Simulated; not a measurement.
## Settings compared: NiPdF₆

The command:

```bash
dft run input.yaml --threads 1 --pin off --max-ram 2560MiB --backend cpu --events-out ev --progress --plain --runs-dir out
```

input.yaml:

```yaml
crystal:
  lattice:
    - [4.911077, 0.275183, -0.089451]
    - [-2.217223, 4.092247, -0.084565]
    - [-2.458838, 1.134268, 4.637222]
  atoms:
    - { symbol: Ni, position: [0.501269, 0.50086, 0.507386], spin: 1.6 }
    - { symbol: F, position: [0.244676, 0.124569, 0.744432] }
    - { symbol: F, position: [0.890331, 0.368911, 0.771461] }
    - { symbol: F, position: [0.62863, 0.757385, 0.748921] }
    - { symbol: F, position: [0.738182, 0.862754, 0.253321] }
    - { symbol: F, position: [0.124803, 0.635792, 0.249005] }
    - { symbol: F, position: [0.37512, 0.24388, 0.254543] }
    - { symbol: Pd, position: [0.012532, 0.009278, 0.99393], spin: -0.5 }
kpoints:
  mp_grid: { grid: [4, 5, 4], shift: [0.0, 0.0, 0.0] }
magnetization:
  spin_polarized: true
scf:
  occupations: { method: fermi_dirac }
hamiltonian:
  pseudopotentials: { kind: paw }
  xc: pbe
  hubbard:
    projectors: all-electron-ortho-atomic
    sites: [{ species: Ni, l: d, u: 4.12, j: 0.99 }]
total_charge: -1
basis:
  ecutwfc: 420
output:
  forces: true
  stress: true
  eigenvalues: true
  write_density: true
  write_potential: true
  elf: true
  volumetric_format: npy
```

Origin of the cell: a cell with a point defect, so it need not be a known compound.

The smearing width isn't typed, so it takes its default of 0.1 eV.

Output of this run (shortened):

```
Ni: projections on atomic orbitals take those of the free atom [Ne] 3s2 3p6 3d8 4s2, of charge +0.00 (hamiltonian.pseudopotentials.projection_atoms); the dataset's partial waves leave at most […]
F: projections on atomic orbitals take those of the free atom [He] 2s2 2p5, of charge +0.00 (hamiltonian.pseudopotentials.projection_atoms); the dataset's partial waves leave at most 1.6e-8 o […]
Pd: projections on atomic orbitals take those of the free atom [Ar 3d10] 4s2 4p6 4d10, of charge +0.00 (hamiltonian.pseudopotentials.projection_atoms); the dataset's partial waves leave at mo […]
Pseudopotentials: kind: paw
Pseudopotential: Ni, paw, valence charge 18, recommended cutoff 420 eV (normal), Ni.paw
Pseudopotential: F, paw, valence charge 7, recommended cutoff 420 eV (normal), F.paw
Pseudopotential: Pd, paw, valence charge 18, recommended cutoff 420 eV (normal), Pd.paw
Functional definition: PBE
  exchange = pbe_x(kappa = kappa, mu = beta*pi^2/3)
  correlation = pbe_c(beta = beta)
Crystal: 8 atoms, lattice volume = 95.878 Å³
Basis set: ecut = 420 eV, 1861 PW (Γ), exchange–correlation on 72×64×72 points (8 copies of the dense FFT grid, shifted against one another)
[… 12 lines left out …]
Initial density: superposition of atomic densities (chi_scale 0.1, normalization cell, long waves kept (reshape's long-wave potential 0.05 eV rms))
Starting moments: Σ|m| = 2.1 μB on 2 of 8 sites
Functional: x = pbe(κ = 0.804, μ = 0.219515), c = pbe(β = 0.066725)
SCF iter   1: F=—  HF=-17669.621772 eV  Δρ=2.36e-1  dr2=1.04e2  dr2_m=5.04e0  M=-0.635 μB ∫|m|=0.732 μB  defer=27
SCF iter   2: F=—  HF=-17651.826651 eV  Δρ=8.15e-2  dr2=1.67e1  dr2_m=7.91e-1  M=0.839 μB ∫|m|=0.942 μB  defer=204
SCF iter   3: F=—  HF=-17650.209586 eV  Δρ=1.26e-1  dr2=2.82e1  dr2_m=7.15e-1  M=1.341 μB ∫|m|=1.686 μB  defer=175
SCF iter   4: F=—  HF=-17652.670517 eV  Δρ=1.35e-1  dr2=3.86e1  dr2_m=1.37e0  M=0.390 μB ∫|m|=0.546 μB  defer=160
SCF iter   5: F=—  HF=-17649.500852 eV  Δρ=4.13e-2  dr2=5.19e0  dr2_m=1.78e-1  M=1.000 μB ∫|m|=1.181 μB  defer=201
[… 16 lines left out …]
SCF iter  22: F=—  HF=-17650.418832 eV  Δρ=3.28e-5  dr2=2.02e-6  dr2_m=5.12e-8  M=1.004 μB ∫|m|=2.593 μB  defer=156
SCF iter  23: F=-17650.418832 eV  HF=-17650.418832 eV  Δρ=8.02e-6  dr2=3.02e-8  dr2_m=1.33e-8  M=1.004 μB ∫|m|=2.593 μB
SCF iter  24: F=-17650.418832 eV  HF=-17650.418832 eV  Δρ=6.80e-6  dr2=3.53e-8  dr2_m=7.98e-9  M=1.004 μB ∫|m|=2.593 μB
SCF iter  25: F=-17650.418832 eV  HF=-17650.418832 eV  Δρ=1.21e-5  dr2=2.48e-7  dr2_m=1.04e-8  M=1.004 μB ∫|m|=2.593 μB  κ⁻¹=1.0e0(r=1)
SCF iter  26: F=-17650.418832 eV  HF=-17650.418832 eV  Δρ=5.32e-6  dr2=2.77e-8  dr2_m=4.05e-9  M=1.004 μB ∫|m|=2.593 μB
SCF 1 converged in 26 iterations: F = -17650.418832 eV  dr2 = 2.77e-8
SCF converged after 26 iterations
an eigenvalue changed by more than its tolerance at an iteration that met the thresholds in force, so the SCF went on 2 times, its first undamped step at iteration 24: the last check found none over its tolerance
Magnetization: 1.0039 μB (40.0020 up, 38.9980 down)
Absolute magnetization: 2.5950 μB (∫|ρ↑−ρ↓|, with the PAW one-centre terms)
Spin contamination: 0.8348 ħ² per cell (⟨S²⟩ above its minimum at these occupations)
Per-site moments (μB) at R_I (Å): [(1.563197, 0.751196), (-0.077562, 0.795363), (0.024306, 0.741835), (-0.007456, 0.751196), (-0.048820, 0.831890), (0.030598, 0.769084), (-0.012327, 0.772931), (-0.453555, 0.741835)]
Free energy (F): -17650.418832 eV
Harris-Foulkes:  -17650.418832 eV  (|F-HF|=9.13e-9)
Internal energy: -17650.393914 eV  (E = F + TS)
E sigma→0 (E₀):  -17650.406373 eV
Entropy (-TS):   -0.024918 eV (-3.115 meV/atom)
Fermi energy:    6.958498 eV
--- Per-component energies (eV) ---
  E_band       = -1080.357067
  E_kinetic    = 2041.450852
  E_local      = -11609.207454  (includes V_loc(G=0)·N_el)
  E_nonlocal   = 1311.427387
  E_hartree    = 4691.963368
  E_xc         = -735.237565
  E_vxc        = -938.526596  (∫ρ·V_xc dr)
  E_hubbard    = 0.178042  (on-site DFT+U / exact-exchange correction)
  E_vhub       = -12.577958  (the Hubbard potential's part of the band-sum identity)
  E_paw        = -6589.237834  (= ΣΔE_a)
  E_vpaw       = -1256.852737  (= ΣTr[D̂ρ^β])
  E_aug_tail   = 0.013185  (compensation charges beyond the density's cutoff)
  E_ewald      = -6761.743894
[… 11 lines left out …]
  atom   5  F     -0.596795     0.076447     0.485101
  atom   6  F      0.321378    -1.557840     0.730515
  atom   7  F      1.405726     0.946653     0.765746
  atom   8  Pd    -1.473872    -2.065326     2.451765
  max |Σ_I F_I| component: 2.26e-5 eV/Å
--- Stress (GPa, compression-positive) ---
       20.933391      -5.252454       3.599186
       -5.252521      25.196349       3.304843
        3.599579       3.304919      22.575690
  P = ⅓ Tr σ = 22.9018 GPa (229.018 kbar)
Occupation matrices written to <dir>
```

The same input was run again with these changes:

1. `hamiltonian.dispersion` default → d3bjatm; `kpoints.mp_grid.grid` [4, 5, 4] → [1, 2, 1]
2. `scf.lower_state_search` default → light
3. `scf.occupations.width` default → 0.05; `crystal.symmetry` default → { detect: false }; `scf.mixing.algorithm` default → anderson; `scf.mixing.beta` default → 0.2; `scf.mixing.ndim` default → 2
4. `accuracy` default → low; `hamiltonian.hubbard` { projectors: all-electron-ortho-atomic, sites: [{ species: Ni, l: d, u: 4.12, j: 0.99 }] } → { sites: [{ species: Ni, l: d, u_eff: 2.0 }], double_counting: amf }

```csv
run,end,SCF iterations,P (GPa),max force component (eV/Å),moment (μB),ΔE(σ→0) (meV/atom)
base,converged,26,–,2.630,1.00,0
1,converged,21,–,2.623,1.00,–
2,converged,26,–,2.630,1.00,0.00
3,converged,34,–,2.586,1.00,-0.76
4,converged,25,–,2.728,1.00,–
```

Energies are compared only where functional, datasets, charge and starting cell are the same.

Not properties of the system: run 1 (too coarse or loose: `kpoints.mp_grid.grid` = [1, 2, 1]), run 4 (too coarse or loose: `accuracy` = low).

Caveats of the base run: charged cell with a uniform background, whose pressure depends on convention; one start, so the magnetic state may not be the lowest; the k mesh is coarse if the cell is a metal.

The base run ran for 120 s on 1 thread of Arm Neoverse V2, on a shared host, peak memory 0.58 GiB, from the program's own first density.
